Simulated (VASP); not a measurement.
# GaN in VASP: single point with PBEsol

Aim: the single point of GaN with PBEsol.

All numbers are computed with VASP 6.6.1; they aren't measurements. Logs are shortened: lines on timing, memory, paths and dates and some standing lists are left out, and cuts for length are marked.

### 1 The slab as given

The cell holds a slab with vacuum, 2 atoms: a = 3.238 Å, b = 3.238 Å, c = 21.560 Å, α = 90.00°, β = 90.00°, γ = 120.00°.

The cell was built by a generator and needn't be a form met in nature.

### 2 Single point, PBEsol, non-collinear spin, zero start, spin-orbit coupling

INCAR

```
SYSTEM = GaN
ALGO = Normal ; DIPOL = 0.5 0.5 0.654
EDIFF = 1E-7 ; ENCUT = 520
GGA = PS ; GGA_COMPAT = .FALSE.
IDIPOL = 3 ; ISIF = 2
ISMEAR = 0 ; LASPH = .TRUE.
LCHARG = .FALSE. ; LDIPOL = .TRUE.
LORBIT = 11 ; LORBMOM = .TRUE.
LREAL = .FALSE. ; LSORBIT = .TRUE.
LWAVE = .FALSE. ; MAGMOM = 0 0 0 0 0 0
NBANDS = 30 ; NELM = 150
PREC = Accurate ; SIGMA = 0.04
```

KPOINTS

```
k-points
0
G
  12 12 1
  0 0 0
```

POSCAR

```
GaN
1.0
    3.2384901340      0.0000000000      0.0000000000
   -1.6192450670      2.8046147259      0.0000000000
    0.0000000000      0.0000000000     21.5600000000
Ga N
1 1
Direct
    0.3333333333      0.6666666667      0.6542400182
    0.0000000000      0.0000000000      0.6546255316
```

Potentials or basis: VASP PAW PBE potentials, release 64 (Ga_d, N).

The run is started by

```bash
> cat potpaw_PBE.64/Ga_d/POTCAR potpaw_PBE.64/N/POTCAR > POTCAR
> mpirun -np 1 vasp_ncl > vasp.out
```

OUTCAR:

```text
SYSTEM = GaN
   EDIFF = 1E-7
   ENCUT = 520
   GGA = PS
   ISIF = 2
   ISMEAR = 0
   LASPH = .TRUE.
   LORBIT = 11
   LREAL = .FALSE.
   LSORBIT = .TRUE.
   NELM = 150
   PREC = Accurate

 ion  position               nearest neighbor table
   1  0.333  0.667  0.654-   2 1.87   2 1.87   2 1.87
   2  0.000  0.000  0.655-   1 1.87   1 1.87   1 1.87

  LATTYP: Found a hexagonal cell.
 ALAT       =     3.2384901340
 C/A-ratio  =     6.6574234004

  Lattice vectors:

 A1 = (   3.2384901340,   0.0000000000,   0.0000000000)
 A2 = (  -1.6192450670,   2.8046147259,   0.0000000000)
 A3 = (   0.0000000000,   0.0000000000,  21.5600000000)

Analysis of symmetry for initial positions (statically):
=====================================================================
 Subroutine PRICEL returns:
 Original cell was already a primitive cell.

 Routine SETGRP: Setting up the symmetry group for a
 hexagonal supercell.

 Subroutine GETGRP returns: Found  6 space group operations
 (whereof  6 operations were pure point group operations)
 out of a pool of 24 trial point group operations.

The static configuration has the point symmetry C_3v.

Analysis of symmetry for dynamics (positions and initial velocities):
=====================================================================
 Subroutine PRICEL returns:
 Original cell was already a primitive cell.

 Routine SETGRP: Setting up the symmetry group for a
 hexagonal supercell.

 Subroutine GETGRP returns: Found  6 space group operations
 (whereof  6 operations were pure point group operations)
 out of a pool of 24 trial point group operations.

The dynamic configuration has the point symmetry C_3v.

Analysis of structural, dynamic, and magnetic symmetry:
=====================================================================
 Subroutine PRICEL returns:
 Original cell was already a primitive cell.

 Routine SETGRP: Setting up the symmetry group for a
 hexagonal supercell.

 Subroutine GETGRP returns: Found  6 space group operations
 (whereof  6 operations were pure point group operations)
 out of a pool of 24 trial point group operations.

The overall configuration has the point symmetry C_3v.

 Subroutine INISYM returns: Found  6 space group operations
 (whereof  6 operations are pure point group operations),
 and found     1 'primitive' translations

----------------------------------------------------------------------------------------

                                     Primitive cell

  volume of cell :     195.8234

  direct lattice vectors                    reciprocal lattice vectors
     3.238490134  0.000000000  0.000000000     0.308785872  0.178277606  0.000000000
    -1.619245067  2.804614726  0.000000000     0.000000000  0.356555213  0.000000000
     0.000000000  0.000000000 21.560000000     0.000000000  0.000000000  0.046382189

  length of vectors
     3.238490134  3.238490134 21.560000000     0.356555213  0.356555213  0.046382189

  position of ions in fractional coordinates (direct lattice)
     0.333333333  0.666666667  0.654240018
     0.000000000  0.000000000  0.654625532

  ion indices of the primitive-cell ions
   primitive index   ion index
                 1           1
                 2           2

----------------------------------------------------------------------------------------

 KPOINTS: k-points

Automatic generation of k-mesh.
 Grid dimensions read from file:
 generate k-points for:   12   12    1

 Generating k-lattice:

  Cartesian coordinates                     Fractional coordinates (reciprocal lattice)
     0.025732156  0.014856467  0.000000000     0.083333333  0.000000000  0.000000000
     0.000000000  0.029712934  0.000000000     0.000000000  0.083333333  0.000000000
[... 106 lines left out ...]

 Free energy of the ion-electron system (eV)
  ---------------------------------------------------
  ext. energy  EPLUGINS =         0.00000000
  ---------------------------------------------------
  free energy    TOTEN  =       -12.22425639 eV

  energy without entropy =      -12.22425639  energy(sigma->0) =      -12.22425639

 E-fermi :  -3.9605     XC(G=0):  -2.0285

 val. band max:       -4.2008237134   @ k =   0.3333   0.3333   0.0000
 cond. band min:      -2.1864626853   @ k =   0.0000   0.0000   0.0000
 fundamental gap:      2.0143610281
 Fermi energy:        -3.9605002221

 k-point     1 :       0.0000    0.0000    0.0000
  band No.  band energies     occupation
      1     -19.3682      1.00000
      2     -19.3682      1.00000
      3     -17.8130      1.00000
      4     -17.8130      1.00000
      5     -17.4914      1.00000
      6     -17.4914      1.00000
[... 781 lines left out ...]
     29       4.4980      0.00000
     30       4.5199      0.00000

 [... further k-points ...]

------------------------ aborting loop because EDIFF is reached ----------------------------------------

 vacuum level on the upper side and lower side of the slab       (xc-potential included)        -0.083        -0.129

  FORCE on cell =-STRESS in cart. coord.  units (eV):
  Direction    XX          YY          ZZ          XY          YZ          ZX
  --------------------------------------------------------------------------------------
  -------------------------------------------------------------------------------------
  Total       -1.9691470     -1.9691470     -0.0134418      0.0000000      0.0000000      0.0000000
  in kB      -16.1110620    -16.1110620     -0.1099775      0.0000000      0.0000000      0.0000000
  external PRESSURE =     -10.7773672 kB  Pullay stress =       0.0000000 kB

 VOLUME and BASIS-vectors are now :
 -----------------------------------------------------------------------------
  energy-cutoff  :      520.00
  volume of cell :      195.82
      direct lattice vectors                 reciprocal lattice vectors
     3.238490134  0.000000000  0.000000000     0.308785872  0.178277606  0.000000000
    -1.619245067  2.804614726  0.000000000     0.000000000  0.356555213  0.000000000
     0.000000000  0.000000000 21.560000000     0.000000000  0.000000000  0.046382189

 POSITION                                       TOTAL-FORCE (eV/Angst)
 -----------------------------------------------------------------------------------
     -0.00000      1.86974     14.10541        -0.000000      0.000000      0.032918
      0.00000      0.00000     14.11373         0.000000     -0.000000     -0.032918
 -----------------------------------------------------------------------------------
    total drift:                               -0.000006      0.000003     -0.001702

  FREE ENERGIE OF THE ION-ELECTRON SYSTEM (eV)
  ---------------------------------------------------
  free  energy   TOTEN  =       -12.2242563947 eV

  energy  without entropy=      -12.2242563947  energy(sigma->0) =      -12.22425639

 vacuum level on the upper side and lower side of the slab         1.131         1.084

 orbital moment (x)

 # of ion     p       d       tot
 ----------------------------------------
  1        -0.000  -0.000  -0.000
  2         0.000   0.000   0.000
 ----------------------------------------
           -0.000  -0.000  -0.000

 orbital moment (y)

 # of ion     p       d       tot
 ----------------------------------------
  1         0.000   0.000   0.000
  2        -0.000   0.000  -0.000
 ----------------------------------------
           -0.000   0.000   0.000

 orbital moment (z)

 # of ion     p       d       tot
 ----------------------------------------
  1         0.000   0.000   0.000
  2        -0.000   0.000  -0.000
 ----------------------------------------
           -0.000   0.000  -0.000

 Spin-Orbit-Coupling matrix elements

 Ion:    1  E_soc:     -0.0110713
 l=   1
     0.0000000    -0.0009485    -0.0011233
    -0.0009485     0.0000000    -0.0009485
    -0.0011233    -0.0009485     0.0000000
 l=   2
     0.0000000    -0.0001637     0.0000000    -0.0001637    -0.0006728
    -0.0001637     0.0000000    -0.0005140    -0.0001597    -0.0001637
     0.0000000    -0.0005140     0.0000000    -0.0005140     0.0000000
    -0.0001637    -0.0001597    -0.0005140     0.0000000    -0.0001637
    -0.0006728    -0.0001637     0.0000000    -0.0001637     0.0000000
 l=   3
     0.0000000     0.0000000     0.0000000     0.0000000     0.0000000     0.0000000     0.0000000
     0.0000000     0.0000000     0.0000000     0.0000000     0.0000000     0.0000000     0.0000000
     0.0000000     0.0000000     0.0000000     0.0000000     0.0000000     0.0000000     0.0000000
     0.0000000     0.0000000     0.0000000     0.0000000     0.0000000     0.0000000     0.0000000
     0.0000000     0.0000000     0.0000000     0.0000000     0.0000000     0.0000000     0.0000000
     0.0000000     0.0000000     0.0000000     0.0000000     0.0000000     0.0000000     0.0000000
     0.0000000     0.0000000     0.0000000     0.0000000     0.0000000     0.0000000     0.0000000

 Ion:    2  E_soc:     -0.0001075
 l=   1
     0.0000000    -0.0000190    -0.0000157
    -0.0000190     0.0000000    -0.0000190
    -0.0000157    -0.0000190     0.0000000
 l=   2
     0.0000000     0.0000000     0.0000000     0.0000000     0.0000000
     0.0000000     0.0000000     0.0000000     0.0000000     0.0000000
     0.0000000     0.0000000     0.0000000     0.0000000     0.0000000
     0.0000000     0.0000000     0.0000000     0.0000000     0.0000000
     0.0000000     0.0000000     0.0000000     0.0000000     0.0000000
 l=   3
     0.0000000     0.0000000     0.0000000     0.0000000     0.0000000     0.0000000     0.0000000
     0.0000000     0.0000000     0.0000000     0.0000000     0.0000000     0.0000000     0.0000000
     0.0000000     0.0000000     0.0000000     0.0000000     0.0000000     0.0000000     0.0000000
     0.0000000     0.0000000     0.0000000     0.0000000     0.0000000     0.0000000     0.0000000
     0.0000000     0.0000000     0.0000000     0.0000000     0.0000000     0.0000000     0.0000000
     0.0000000     0.0000000     0.0000000     0.0000000     0.0000000     0.0000000     0.0000000
     0.0000000     0.0000000     0.0000000     0.0000000     0.0000000     0.0000000     0.0000000

 total charge

# of ion       s       p       d       tot
------------------------------------------
    1        0.831   0.874  10.143  11.848
    2        1.213   2.480   0.000   3.692
--------------------------------------------------
tot          2.044   3.353  10.143  15.540

 magnetization (x)

# of ion       s       p       d       tot
------------------------------------------
    1       -0.000   0.000   0.000  -0.000
    2        0.000   0.000   0.000   0.000
--------------------------------------------------
tot         -0.000   0.000   0.000  -0.000

 magnetization (y)

# of ion       s       p       d       tot
------------------------------------------
    1        0.000   0.000   0.000   0.000
    2        0.000   0.000   0.000   0.000
--------------------------------------------------
tot          0.000   0.000   0.000   0.000

 magnetization (z)

# of ion       s       p       d       tot
------------------------------------------
    1        0.000   0.000  -0.000   0.000
    2        0.000  -0.000   0.000  -0.000
--------------------------------------------------
tot          0.000  -0.000  -0.000  -0.000
```

It took 14 min on 1 thread of Intel Xeon Platinum 8259CL at 2.50GHz (Skylake/Cascade Lake), shared host; peak memory 0.81 GiB.

What came out:

* Free energy: -12.2243 eV
* Largest force: 0.033 eV/Å
* Net moment: 0.00 μB per cell
* Valence electrons inside the program's atomic spheres: Ga 11.85; N 3.69

Forces in eV/Å, atoms in the order of the input:
```
Ga   0.000  0.000  0.033
N    0.000  0.000 -0.033
```

Moments on the atoms (μB; x, y, z):
```
Ga  0.00 0.00 0.00
N   0.00 0.00 0.00
```

Caveat: the PAW data sets were made with another functional, which shifts forces and pressure a little.
